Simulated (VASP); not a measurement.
The system is NaCrO2.

```xyz
4
Lattice="1.4991 0.8655 5.4422 -1.4991 0.8655 5.4422 0.0000 -1.7310 5.4422" Properties=species:S:1:pos:R:3 pbc="T T T"
Na    0.0000    0.0000    8.1632
Cr    0.0000    0.0000    0.0000
O     0.0000    0.0000    4.3543
O     0.0000    0.0000   11.9722
```

The cell was built by a generator and isn't the measured one.

```yaml
Program: VASP 6.6.1
Task: relaxation of cell and atoms
Functional: PBE
Dispersion: D4
Potentials_or_basis: VASP PAW PBE potentials, release 64 (Na_pv, Cr_pv, O)
Cutoff: 600 eV
k_mesh: 7 × 7 × 7
Occupations: fermi-dirac, width 0.05 eV
Spin: collinear spin, ferromagnetic start
Starting_moments: "[0.0, 3.0, 0.0, 0.0] μB"
```

At the start: pressure -4.4 GPa; volume 10.59 Å³/atom.

Where does the relaxation end?

Over 11 steps the energy falls by 11.7 meV/atom and the volume is 10.32 Å³/atom (-2.6 %); space group R-3m (No. 166, to 0.05 Å); moment 3.00 μB per cell.

The path:
| step | energy change (eV) | largest force (eV/Å) | pressure (GPa) | volume (Å³) |
| --- | --- | --- | --- | --- |
| 1 | 0.0000 | 0.5121 | -4.36 | 42.36 |
| 2 | -0.0344 | 0.2742 | 3.41 | 40.62 |
| 3 | -0.0404 | 0.0771 | 1.47 | 41.02 |
| 4 | -0.0407 | 0.0176 | 0.83 | 41.15 |
| 5 | -0.0458 | 0.0216 | 0.07 | 41.31 |
| 6 | -0.0464 | 0.0240 | -0.25 | 41.38 |
| 7 | -0.0466 | 0.0232 | -0.01 | 41.29 |
| 8 | -0.0466 | 0.0232 | 0.07 | 41.27 |
| 9 | -0.0466 | 0.0234 | 0.09 | 41.26 |
| 10 | -0.0466 | 0.0017 | -0.09 | 41.27 |
| 11 | -0.0466 | 0.0012 | -0.05 | 41.27 |

Final structure:
```
CELL_PARAMETERS angstrom
1.50152 0.86690 5.28416
-1.50152 0.86690 5.28416
0.00000 -1.73381 5.28416
ATOMIC_POSITIONS crystal
Na 0.50000 0.50000 0.50000
Cr 0.00000 0.00000 0.00000
O 0.26767 0.26767 0.26767
O 0.73233 0.73233 0.73233
```

Caveat: a cell with one magnetic atom can't hold antiferromagnetic order, which such compounds often take.

The PBE+D4 cell relaxation behind this (4 atoms in its input) took 15 min of wall time on one MPI rank of Intel Xeon 6975P-C (Granite Rapids). Command: `mpirun -np 1 vasp_std > vasp.out`. The host was shared with other jobs, which can slow a run.
